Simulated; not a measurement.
Mg₂Si built on the antifluorite prototype, relaxed with r2SCAN. The symmetry is Fm-3m (No. 225, cubic); a = 6.338 Å in the conventional setting, 21.22 Å³ an atom. Around Si lie 8 Mg at 2.74 Å; around Mg lie 4 Si at 2.74 Å.

The axes x, y and z are those of this cell:
```
Si Mg
1.0
     0.00000    3.16896    3.16896
     3.16896    0.00000    3.16896
     3.16896    3.16896    0.00000
Si Mg
1 2
Direct
  0.00000 0.00000 0.00000
  0.25000 0.25000 0.25000
  0.75000 0.75000 0.75000
```

Unstrained: r2SCAN gives an indirect gap of 0.445 eV, from Γ to X; the least direct gap is 2.481 eV at X. With HSE06 the valence top lies at Γ and the conduction bottom at X, 0.562 eV higher; the smallest vertical gap, at Γ, is 2.538 eV. Meshes: r2SCAN 8×8×8, HSE06 6×6×6. Strains are changes of length per length. After each strain the atoms were relaxed again with r2SCAN within the symmetry that the strain leaves, so tilts or polar shifts that break it weren't tested; points keep the names that they have in the unstrained zone. The values are computed, spin-unpolarised, and not measurements.

(1) Estimate what uniaxial +4.0 % along z, other directions held does to the gap.

(2) Apply uniaxial -4.0 % along z, other directions held. How far does the gap move, against the unstrained cell?

(3) Apply uniaxial +3.0 % along z, other directions held. How far does the gap move, against the unstrained cell?

(4) Estimate what uniaxial -3.0 % along z, other directions held does to the gap.

(5) Apply uniaxial -2.0 % along z, other directions held. How far does the gap move, against the unstrained cell?

(6) Estimate what uniaxial +2.0 % along z, other directions held does to the gap.

(7) Apply uniaxial -1.0 % along z, other directions held. How far does the gap move, against the unstrained cell?

(8) Estimate what uniaxial +1.0 % along z, other directions held does to the gap.

(9) Order the strained cells by their HSE06 gap, smallest first.
A. uniaxial +4.0 % along z, other directions held
B. uniaxial +2.0 % along z, other directions held
C. uniaxial -2.0 % along z, other directions held
D. uniaxial -4.0 % along z, other directions held
E. uniaxial +3.0 % along z, other directions held
F. uniaxial +1.0 % along z, other directions held
G. uniaxial -3.0 % along z, other directions held
H. uniaxial -1.0 % along z, other directions held

## Answers

(1) r2SCAN: the gap goes from 0.445 to 0.366 eV (-0.079 eV); with r2SCAN the top three valence levels at Γ, degenerate before, become 2+1 from the top over 188 meV. HSE06: the gap goes from 0.562 to 0.483 eV (-0.079 eV). The r2SCAN energy rises by 12.9 meV an atom.

(2) r2SCAN: the gap goes from 0.445 to 0.155 eV (-0.290 eV); the X points, equivalent before, split by 188 meV, and the conduction bottom lies at those like (1/2, 1/2, 0); with r2SCAN the top three valence levels at Γ, degenerate before, become 1+2 from the top over 182 meV. HSE06: the gap goes from 0.562 to 0.277 eV (-0.285 eV); the X points, equivalent before, split by 183 meV, and the conduction bottom lies at those like (1/2, 1/2, 0). The r2SCAN energy rises by 14.3 meV an atom.

(3) r2SCAN: the gap goes from 0.445 to 0.386 eV (-0.059 eV); with r2SCAN the top three valence levels at Γ, degenerate before, become 2+1 from the top over 141 meV. HSE06: the gap goes from 0.562 to 0.503 eV (-0.059 eV). The r2SCAN energy rises by 7.3 meV an atom.

(4) r2SCAN: the gap goes from 0.445 to 0.228 eV (-0.217 eV); the X points, equivalent before, split by 140 meV, and the conduction bottom lies at those like (1/2, 1/2, 0); with r2SCAN the top three valence levels at Γ, degenerate before, become 1+2 from the top over 137 meV. HSE06: the gap goes from 0.562 to 0.349 eV (-0.213 eV); the X points, equivalent before, split by 136 meV, and the conduction bottom lies at those like (1/2, 1/2, 0). The r2SCAN energy rises by 8.0 meV an atom.

(5) r2SCAN: the gap goes from 0.445 to 0.300 eV (-0.145 eV); the X points, equivalent before, split by 93 meV, and the conduction bottom lies at those like (1/2, 1/2, 0); with r2SCAN the top three valence levels at Γ, degenerate before, become 1+2 from the top over 92 meV. HSE06: the gap goes from 0.562 to 0.420 eV (-0.142 eV); the X points, equivalent before, split by 90 meV, and the conduction bottom lies at those like (1/2, 1/2, 0). The r2SCAN energy rises by 3.5 meV an atom.

(6) r2SCAN: the gap goes from 0.445 to 0.406 eV (-0.039 eV); with r2SCAN the top three valence levels at Γ, degenerate before, become 2+1 from the top over 93 meV. HSE06: the gap goes from 0.562 to 0.523 eV (-0.039 eV). The r2SCAN energy rises by 3.3 meV an atom.

(7) r2SCAN: the gap goes from 0.445 to 0.373 eV (-0.072 eV); the X points, equivalent before, split by 46 meV, and the conduction bottom lies at those like (1/2, 1/2, 0); with r2SCAN the top three valence levels at Γ, degenerate before, become 1+2 from the top over 46 meV. HSE06: the gap goes from 0.562 to 0.491 eV (-0.071 eV); the X points, equivalent before, split by 45 meV, and the conduction bottom lies at those like (1/2, 1/2, 0). The r2SCAN energy rises by 0.9 meV an atom.

(8) r2SCAN: the gap goes from 0.445 to 0.426 eV (-0.019 eV); with r2SCAN the top three valence levels at Γ, degenerate before, become 2+1 from the top over 46 meV. HSE06: the gap goes from 0.562 to 0.543 eV (-0.019 eV). The r2SCAN energy rises by 0.8 meV an atom.

(9) D (0.28 eV), G (0.35 eV), C (0.42 eV), A (0.48 eV), H (0.49 eV), E (0.50 eV), B (0.52 eV), F (0.54 eV).

The meshes of the hybrids are coarse, so their gaps aren't converged to the digits shown.

The splittings at Γ are without spin-orbit coupling, which regroups them where it is of like size or larger.

Wall time of the runs with 3 atoms in the input: r2SCAN single point (9 runs), 2 to 3.8 s each on 2 threads; HSE06 single point (9 runs), 20 to 36 s each on one NVIDIA H100 GPU, with 2 threads. They ran on 2 threads of AMD EPYC 7R13 (Zen 3), plus one NVIDIA H100 GPU for 9 of the runs. Each time covers all that its run computed. The hosts were shared, and the program was a development build.
